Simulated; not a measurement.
The calculation used DFT PBE, scalar-relativistic, plane waves, PAW. All cells share a 420 eV cutoff and Γ-centred k meshes spaced about 0.3 Å⁻¹ or finer (0.25 for metals, 2π included). No spin polarisation.

Temperature and zero-point effects are left out.

Compare these two cells of Ta2NbN3, each relaxed at this level.

A.

```cif
data_structure
_symmetry_space_group_name_H-M 'P-62m'
_symmetry_Int_Tables_number 189
_cell_length_a 5.1178
_cell_length_b 5.1178
_cell_length_c 2.8923
_cell_angle_alpha 90.000
_cell_angle_beta 90.000
_cell_angle_gamma 120.000
_cell_volume 65.60
loop_
_atom_site_label
_atom_site_type_symbol
_atom_site_symmetry_multiplicity
_atom_site_Wyckoff_symbol
_atom_site_fract_x
_atom_site_fract_y
_atom_site_fract_z
_atom_site_occupancy
Ta1 Ta 2 c 0.66667 0.33333 0.00000 1
Nb1 Nb 1 a 0.00000 0.00000 0.00000 1
N1 N 3 g 0.33843 0.00000 0.50000 1
```

B.

```cif
data_structure
_symmetry_space_group_name_H-M 'P-62m'
_symmetry_Int_Tables_number 189
_cell_length_a 5.2280
_cell_length_b 5.2280
_cell_length_c 2.9187
_cell_angle_alpha 90.000
_cell_angle_beta 90.000
_cell_angle_gamma 120.000
_cell_volume 69.09
loop_
_atom_site_label
_atom_site_type_symbol
_atom_site_symmetry_multiplicity
_atom_site_Wyckoff_symbol
_atom_site_fract_x
_atom_site_fract_y
_atom_site_fract_z
_atom_site_occupancy
Ta1 Ta 2 d 0.33333 0.66667 0.50000 1
Nb1 Nb 1 a 0.00000 0.00000 0.00000 1
N1 N 3 f 0.39464 0.00000 0.00000 1
```

Problem. Which is lower in energy, and by how much?

Solution. B is lower, by 26 meV/atom. A has Ta and Nb ordered on tungsten carbide sites, space group P-62m (No. 189), 10.9 Å³/atom and no gap on its mesh; B has space group P-62m (No. 189), 11.5 Å³/atom and no gap. Counting N atoms around Nb and Ta (those within 1.25 times the shortest such distance or 1.15 times the sum of covalent radii, 1.27 where that leaves under three), A has Ta 6, Nb 6 and B has Ta 6, Nb 3. The lower one is the more open, so pressure narrows the difference. In A, Ta is surrounded by 6 N at 2.23 Å, 5 Ta at 2.89–2.95 Å and 3 Nb at 2.95 Å; Nb has 6 N at 2.26 Å, 2 Nb at 2.89 Å and 6 Ta at 2.95 Å; N is surrounded by 4 Ta at 2.23 Å and 2 Nb at 2.26 Å. In B, Ta is surrounded by 6 N at 2.17 Å, 5 Ta at 2.92–3.02 Å and 6 Nb at 3.35 Å; Nb has 3 N at 2.06 Å, 2 Nb at 2.92 Å, 3 N at 3.16 Å and 12 Ta at 3.35 Å; N has 1 Nb at 2.06 Å and 4 Ta at 2.17 Å. Both come from trial cells of a structure search.

For metals, differences of a few meV/atom aren't resolved. These runs have no spin–orbit coupling, which can matter for Ta. Trial moments fell under 0.15 μB along the way in P-62m; another start might hold them. With atoms moved at random, B came back. A had no clear such test and can be a saddle point.

Wall times, where recorded: PBE single point (4 runs, 6 atoms), 15 to 16 s each on one thread; PBE cell relaxation (2 runs, 6 atoms), 35 to 40 s each on one thread; PBE phonon run, 7.8 min on 3 threads. They ran on Intel Xeon Platinum 8488C (Sapphire Rapids). Launch command of the longest: `dft run input.yaml --threads 3 --pin off --max-ram 7680MiB --backend cpu --events-out ev --progress --plain --runs-dir out`. This isn't a like-for-like benchmark. The hosts were shared, so the times are rough. The program was a development build.
